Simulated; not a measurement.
## SrCl$_{2}$ in the program, settings compared

Run with:

```bash
dft run input.yaml --threads 1 --pin off --max-ram 2560MiB --backend cpu --events-out ev --progress --plain --runs-dir out
```

The input file (plane waves):

```yaml
crystal:
  lattice:
    - [0.0, 3.546142, 3.546142]
    - [3.546142, 0.0, 3.546142]
    - [3.546142, 3.546142, 0.0]
  atoms:
    - { symbol: Sr, position: [0.0, 0.0, 0.0] }
    - { symbol: Cl, position: [0.25, 0.25, 0.25] }
    - { symbol: Cl, position: [0.75, 0.75, 0.75] }
  symmetry: { tolerance: 0.0003 }
kpoints:
  mp_grid: { grid: [5, 5, 5], shift: [0, 0, 0] }
magnetization:
  spin_polarized: false
scf:
  occupations: { method: methfessel_paxton, width: 0.022 }
hamiltonian:
  pseudopotentials: { kind: paw }
  xc: r2scan
basis:
  ecutwfc: 500
output:
  forces: true
  stress: true
  eigenvalues: true
  write_density: true
  write_potential: true
  elf: true
  volumetric_format: npy
```

Origin of the cell: a known structure type with other elements, at an estimated volume, so it need not be a known compound.

Output of this run (shortened):

```
Pseudopotentials: kind: paw
Pseudopotential: Sr, paw, valence charge 10, recommended cutoff 500 eV (meta_gga), Sr.paw
Pseudopotential: Cl, paw, valence charge 7, recommended cutoff 500 eV (meta_gga), Cl.paw
Functional definition: r2SCAN
  exchange = r2scan_x(k0 = k0, k1 = k1, a1 = a1)
  correlation = r2scan_c
Crystal: 3 atoms, lattice volume = 89.186 Å³
Basis set: ecut = 500 eV, 2229 PW (Γ), exchange–correlation on 160×160×160 points (64 copies of the dense FFT grid, shifted against one another)
Bands: 16, of which v1, the nominal top of the filled ones, is band 12 counted from 1 (11 counted from 0)
Symmetry: 48 space group operations
Space group: Fm-3m (ITA 225), of the structure as read, at distance tolerance 1.3e-3 Å
[… 7 lines left out …]
Initial density: superposition of atomic densities (neutral atoms: chi_scale 0, normalization atom), corrected by the library's trained network
Functional: x = r2scan, c = r2scan; τ floored in thin density (d = 2e-4 eV/Å³)
SCF iter   1: F=—  HF=-5730.657016 eV  Δρ=3.92e-3  dr2=8.10e-3  dr2_τ=6.56e-3
SCF iter   2: F=—  HF=-5730.698886 eV  S|Δr|=    0.00e0  Δρ=1.90e-3  dr2=1.59e-3  dr2_τ=1.62e-4
SCF iter   3: F=—  HF=-5730.699156 eV  S|Δr|=    0.00e0  Δρ=4.50e-4  dr2=1.40e-4  dr2_τ=3.32e-5
SCF iter   4: F=—  HF=-5730.699138 eV  S|Δr|=    0.00e0  Δρ=6.40e-5  dr2=2.29e-6  dr2_τ=1.04e-6
SCF iter   5: F=—  HF=-5730.699135 eV  S|Δr|=    0.00e0  Δρ=1.62e-5  dr2=1.09e-7  dr2_τ=1.72e-8
SCF iter   6: F=-5730.699135 eV  HF=-5730.699135 eV  S|Δr|=    0.00e0  Δρ=1.99e-6  dr2=3.02e-9  dr2_τ=3.81e-9
SCF 1 converged in 6 iterations: F = -5730.699135 eV  dr2 = 3.02e-9
SCF converged after 6 iterations
Stability not checked: this state was not tested for a lower state beside it, because cold or Methfessel-Paxton smearing, or corrected tetrahedra, fill the levels in a way that the test cannot read (fill_not_monotonic; […]
Free energy (F): -5730.699135 eV
Harris-Foulkes:  -5730.699135 eV  (|F-HF|=1.07e-9)
Internal energy: -5730.699135 eV  (E = F + TS)
E sigma→0 (E₀):  -5730.699135 eV
Fermi energy:    5.129917 eV
--- Per-component energies (eV) ---
  E_band       = -173.395787
  E_kinetic    = 566.519767
  E_local      = -1209.438348  (includes V_loc(G=0)·N_el)
  E_nonlocal   = 257.605525
  E_hartree    = 334.383547
  E_xc         = -372.677536
  E_vxc        = -448.236959  (∫ρ·V_xc dr)
  E_paw        = -4048.745943  (= ΣΔE_a)
  E_vpaw       = -32.288699  (= ΣTr[D̂ρ^β])
  E_aug_tail   = 0.000073  (compensation charges beyond the density's cutoff)
  E_vtau       = 23.676001  (kinetic-family band-sum trace: ∫τ·v_τ [+ j·A + Jᵃ·Aᵃ] dr)
  E_ewald      = -1257.927370
  E_core_change = -0.418850  (= ΣΔE_core)
  E_smearing   = -0.000000  (= −TS)
  Σ components = -5730.699135   (vs F -5730.699135, Δ=0.00e0)
--- Forces (eV/Å), atoms counted from 1 ---
  atom   1  Sr    -0.000000     0.000000     0.000000
  atom   2  Cl     0.000000    -0.000000     0.000000
  atom   3  Cl    -0.000000    -0.000000     0.000000
  max |Σ_I F_I| component: 1.16e-18 eV/Å
--- Stress (GPa, compression-positive) ---
       -1.423281      -0.000000      -0.000000
       -0.000000      -1.423281       0.000000
       -0.000000       0.000000      -1.423281
  P = ⅓ Tr σ = -1.4233 GPa (-14.233 kbar)
```

The same input was run again with these changes:

1. `scf.mixing.preconditioner` default → kerker_dos; `hamiltonian.xc` r2scan → lda
2. `hamiltonian.pseudopotentials` { kind: paw } → { kind: nc, accuracy: standard }
3. `scf.mixing.algorithm` default → anderson; `scf.mixing.beta` default → 0.3
4. `magnetization` { spin_polarized: false } → { spin_polarized: true } (starts: small); `scf.convergence.dr2_threshold` default → 1.0e-06; `crystal.symmetry` { tolerance: 0.0003 } → { detect: false }; typed moments: Sr1 0.2, Cl2 0.2, Cl3 0.2

```tsv
run	end	SCF iterations	P (GPa)	max force component (eV/Å)	moment (μB)	ΔE(σ→0) (meV/atom)
base	converged	6	-1.42	0.000	–	0
1	converged	6	-4.17	0.000	–	–
2	converged	7	-1.76	0.000	–	–
3	converged	7	-1.42	0.000	–	0.00
4	converged	15	-1.42	0.000	0.00	0.00
```

Energies are compared only where functional, datasets, charge and starting cell are the same.

Run 2: the cutoff lies below the datasets' advice; the norm-conserving files were made for PBE, not for this functional.
Run 4: a starting moment was lost; the SCF threshold is loose for forces.

Time of the base run: 5.4 s on 1 thread of Intel(R) Xeon(R) Platinum 8375C CPU @ 2.90GHz (Ice Lake), on a shared host, peak memory 0.6 GiB, from the program's own first density.
